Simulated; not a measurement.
InAs under strain — field gradients at the nuclei

The cell is a COD entry, relaxed with PBE at fixed cell and then changed (z compressed by 2 %, ions relaxed).

```
CELL_PARAMETERS angstrom
0.00000 3.02900 2.96842
3.02900 0.00000 2.96842
3.02900 3.02900 0.00000
ATOMIC_POSITIONS crystal
In 0.00000 0.00000 0.00000
As 0.25000 0.25000 0.25000
```

Sites (sets of like atoms) are named by element and the number of their first atom in this list.

The numbers come from a DFT calculation (PBE, plane waves and PAW, scalar-relativistic, 420 eV cutoff, Γ-centred 13×13×13 k-points, Fermi–Dirac smearing 0.05 eV).

V_zz is the principal component of the electric field gradient with the largest magnitude, η = (V_xx − V_yy)/V_zz and C_Q = eQV_zz/h. Directions are in the Cartesian axes of the cell vectors above, for the atom listed; none is given where the gradient is under 0.02 or η is above 0.95.

**Question.** What field gradients does the calculation give at each kind of site?

**Answer.** 

```json
{"site": "In", "first atom": "1", "first shell": "4 As at 2.61 Å", "V_zz (10²¹ V/m²)": "0.76", "η": "0.00", "direction of V_zz (x, y, z)": "0.00 0.00 1.00"}
{"site": "As", "first atom": "2", "first shell": "4 In at 2.61 Å", "V_zz (10²¹ V/m²)": "-0.48", "η": "0.00", "direction of V_zz (x, y, z)": "0.00 0.00 1.00"}
```

An axis of threefold or higher order runs through In and As, so V_zz lies along it and η is zero.

The run finds no gap above 0.1 eV (a metal, or nearly one), so the gradients can move by 10 % or more with the k-mesh. Without spin–orbit coupling (the program notes it for In) the gradients can shift by some per cent, and by up to a factor of two, as the program warns. Semilocal functionals make gaps too small and can close them, so the real compound need not be a metal.

The relaxation (1 step) took 15 s of wall time (15 s of CPU time) and 0.59 GiB at its peak, on 1 thread of Intel Xeon Platinum 8488C (Sapphire Rapids) (x86_64; 16 cores open to the job, memory cap 3.0 GiB, no GPU), a shared host with a load of 0.2 a core.
